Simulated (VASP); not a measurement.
# InP: parallel tempering

InP, F-43m (no. 216), 8 atoms in the cell. PBE, parallel tempering; PAW potentials In, P (PBE set).

Ensemble: parallel tempering; Temperatures (K): 300, 330, 363, 399; Steps between swap attempts: 5.

## Input

01/INCAR:
```
GGA = PE
PREC = Normal
ENCUT = 260
EDIFF = 1e-05
NELMIN = 4
NELM = 60
ALGO = Normal
LREAL = Auto
LASPH = .TRUE.
ISMEAR = 0
SIGMA = 0.05
ISYM = 0
LWAVE = .FALSE.
LCHARG = .FALSE.
IBRION = 0
NSW = 392
POTIM = 2.0
ISIF = 2
RANDOM_SEED = 430554 0 0
MDALGO = 3
LANGEVIN_GAMMA = 10 10
IMAGES = 4
LTEMPER = .TRUE.
NTEMPER = 5
TEBEG = 300
TEEND = 300
```

02/INCAR:
```
GGA = PE
PREC = Normal
ENCUT = 260
EDIFF = 1e-05
NELMIN = 4
NELM = 60
ALGO = Normal
LREAL = Auto
LASPH = .TRUE.
ISMEAR = 0
SIGMA = 0.05
ISYM = 0
LWAVE = .FALSE.
LCHARG = .FALSE.
IBRION = 0
NSW = 392
POTIM = 2.0
ISIF = 2
RANDOM_SEED = 430555 0 0
MDALGO = 3
LANGEVIN_GAMMA = 10 10
IMAGES = 4
LTEMPER = .TRUE.
NTEMPER = 5
TEBEG = 330
TEEND = 330
```

03/INCAR:
```
GGA = PE
PREC = Normal
ENCUT = 260
EDIFF = 1e-05
NELMIN = 4
NELM = 60
ALGO = Normal
LREAL = Auto
LASPH = .TRUE.
ISMEAR = 0
SIGMA = 0.05
ISYM = 0
LWAVE = .FALSE.
LCHARG = .FALSE.
IBRION = 0
NSW = 392
POTIM = 2.0
ISIF = 2
RANDOM_SEED = 430556 0 0
MDALGO = 3
LANGEVIN_GAMMA = 10 10
IMAGES = 4
LTEMPER = .TRUE.
NTEMPER = 5
TEBEG = 363
TEEND = 363
```

04/INCAR:
```
GGA = PE
PREC = Normal
ENCUT = 260
EDIFF = 1e-05
NELMIN = 4
NELM = 60
ALGO = Normal
LREAL = Auto
LASPH = .TRUE.
ISMEAR = 0
SIGMA = 0.05
ISYM = 0
LWAVE = .FALSE.
LCHARG = .FALSE.
IBRION = 0
NSW = 392
POTIM = 2.0
ISIF = 2
RANDOM_SEED = 430557 0 0
MDALGO = 3
LANGEVIN_GAMMA = 10 10
IMAGES = 4
LTEMPER = .TRUE.
NTEMPER = 5
TEBEG = 399
TEEND = 399
```

INCAR:
```
SYSTEM = InP
GGA      = PE             ! functional
PREC     = Normal         ! precision mode
ENCUT    = 260            ! plane-wave cutoff, eV
EDIFF    = 1E-5           ! SCF threshold, eV
NELMIN   = 4            
NELM     = 60             ! most SCF steps
ALGO     = Normal         ! electronic algorithm
LREAL    = Auto         
LASPH    = .TRUE.         ! aspherical terms in the spheres
ISMEAR   = 0              ! smearing method
SIGMA    = 0.05           ! smearing width, eV
ISYM     = 0            
LWAVE    = .FALSE.        ! write WAVECAR
LCHARG   = .FALSE.        ! write CHGCAR
IBRION   = 0              ! ionic algorithm
NSW      = 392            ! ionic steps
POTIM    = 2.0            ! step
ISIF     = 2              ! what is computed and relaxed
RANDOM_SEED= 430554 0 0   
MDALGO   = 3            
LANGEVIN_GAMMA= 10 10        
IMAGES   = 4            
LTEMPER  = .TRUE.       
NTEMPER  = 5            
TEBEG    = 300          
TEEND    = 300           
```

KPOINTS:
```
k-points
0
Monkhorst-Pack
  2 2 2
```

01/POSCAR:
```
InP
1.0
    5.8610000000      0.0000000000      0.0000000000
    0.0000000000      5.8610000000      0.0000000000
    0.0000000000      0.0000000000      5.8610000000
In P
4 4
Direct
    0.0000000000      0.0000000000      0.0000000000
    0.0000000000      0.5000000000      0.5000000000
    0.5000000000      0.0000000000      0.5000000000
    0.5000000000      0.5000000000      0.0000000000
    0.2500000000      0.2500000000      0.2500000000
    0.2500000000      0.7500000000      0.7500000000
    0.7500000000      0.2500000000      0.7500000000
    0.7500000000      0.7500000000      0.2500000000
```

02/POSCAR:
```
InP
1.0
    5.8610000000      0.0000000000      0.0000000000
    0.0000000000      5.8610000000      0.0000000000
    0.0000000000      0.0000000000      5.8610000000
In P
4 4
Direct
    0.0000000000      0.0000000000      0.0000000000
    0.0000000000      0.5000000000      0.5000000000
    0.5000000000      0.0000000000      0.5000000000
    0.5000000000      0.5000000000      0.0000000000
    0.2500000000      0.2500000000      0.2500000000
    0.2500000000      0.7500000000      0.7500000000
    0.7500000000      0.2500000000      0.7500000000
    0.7500000000      0.7500000000      0.2500000000
```

03/POSCAR:
```
InP
1.0
    5.8610000000      0.0000000000      0.0000000000
    0.0000000000      5.8610000000      0.0000000000
    0.0000000000      0.0000000000      5.8610000000
In P
4 4
Direct
    0.0000000000      0.0000000000      0.0000000000
    0.0000000000      0.5000000000      0.5000000000
    0.5000000000      0.0000000000      0.5000000000
    0.5000000000      0.5000000000      0.0000000000
    0.2500000000      0.2500000000      0.2500000000
    0.2500000000      0.7500000000      0.7500000000
    0.7500000000      0.2500000000      0.7500000000
    0.7500000000      0.7500000000      0.2500000000
```

04/POSCAR:
```
InP
1.0
    5.8610000000      0.0000000000      0.0000000000
    0.0000000000      5.8610000000      0.0000000000
    0.0000000000      0.0000000000      5.8610000000
In P
4 4
Direct
    0.0000000000      0.0000000000      0.0000000000
    0.0000000000      0.5000000000      0.5000000000
    0.5000000000      0.0000000000      0.5000000000
    0.5000000000      0.5000000000      0.0000000000
    0.2500000000      0.2500000000      0.2500000000
    0.2500000000      0.7500000000      0.7500000000
    0.7500000000      0.2500000000      0.7500000000
    0.7500000000      0.7500000000      0.2500000000
```

Commands:
```
cat potpaw_PBE.64/In/POTCAR potpaw_PBE.64/P/POTCAR > POTCAR
mpirun -np 4 vasp_std > vasp.out
```

## Result

Mean potential energy by target temperature, over all images (they swap their temperatures):

| Target temperature (K) | Mean potential energy (eV/atom) |
|---|---|
| 300 | -4.0637 |
| 330 | -4.0600 |
| 363 | -4.0586 |
| 399 | -4.0542 |

01/OSZICAR:
```
N       E                     dE             d eps       ncg     rms          rms(c)
DAV:   1     0.874263121353E+02    0.87426E+02   -0.77733E+03   168   0.693E+02
DAV:   2    -0.270669226462E+02   -0.11449E+03   -0.10904E+03   220   0.143E+02
DAV:   3    -0.345074057959E+02   -0.74405E+01   -0.73822E+01   208   0.398E+01
DAV:   4    -0.346472297432E+02   -0.13982E+00   -0.13953E+00   198   0.647E+00
DAV:   5    -0.346524318126E+02   -0.52021E-02   -0.52015E-02   232   0.106E+00    0.124E+01
DAV:   6    -0.330108416061E+02    0.16416E+01   -0.32808E+00   183   0.658E+00    0.761E+00
DAV:   7    -0.327688521164E+02    0.24199E+00   -0.12888E+00   220   0.408E+00    0.249E+00
DAV:   8    -0.327526395686E+02    0.16213E-01   -0.13721E-01   198   0.157E+00    0.719E-01
DAV:   9    -0.327538426789E+02   -0.12031E-02   -0.16519E-02   208   0.639E-01    0.226E-01
DAV:  10    -0.327540296030E+02   -0.18692E-03   -0.24720E-03   188   0.230E-01    0.534E-02
DAV:  11    -0.327541973963E+02   -0.16779E-03   -0.43368E-04   240   0.986E-02    0.652E-02
DAV:  12    -0.327542158368E+02   -0.18440E-04   -0.16501E-04   188   0.588E-02    0.412E-02
[... left out ...]
    363 T=   294. E= -.32146653E+02 F= -.32450201E+02 E0= -.32450201E+02  EK= 0.30355E+00 SP= 0.00E+00 SK= 0.00E+00
    391 T=   262. E= -.32183994E+02 F= -.32454754E+02 E0= -.32454754E+02  EK= 0.27076E+00 SP= 0.00E+00 SK= 0.00E+00
[... last step whole ...]
       N       E                     dE             d eps       ncg     rms          rms(c)
DAV:   1    -0.324419742415E+02    0.12788E-01   -0.65665E-03   188   0.857E-01    0.725E-02
DAV:   2    -0.324422370343E+02   -0.26279E-03   -0.28669E-03   208   0.235E-01    0.405E-02
DAV:   3    -0.324422328061E+02    0.42282E-05   -0.59186E-05   208   0.475E-02    0.255E-02
DAV:   4    -0.324422262888E+02    0.65173E-05   -0.98899E-06   134   0.176E-02
    392 T=   267. E= -.32165808E+02 F= -.32442226E+02 E0= -.32442226E+02  EK= 0.27642E+00 SP= 0.00E+00 SK= 0.00E+00
```

Limits: 784 fs of 8 atoms are too short for converged averages.

VASP 6.6.1 took 922 s on 4 cores (Intel Xeon 6975P-C (Granite Rapids)), a shared host.
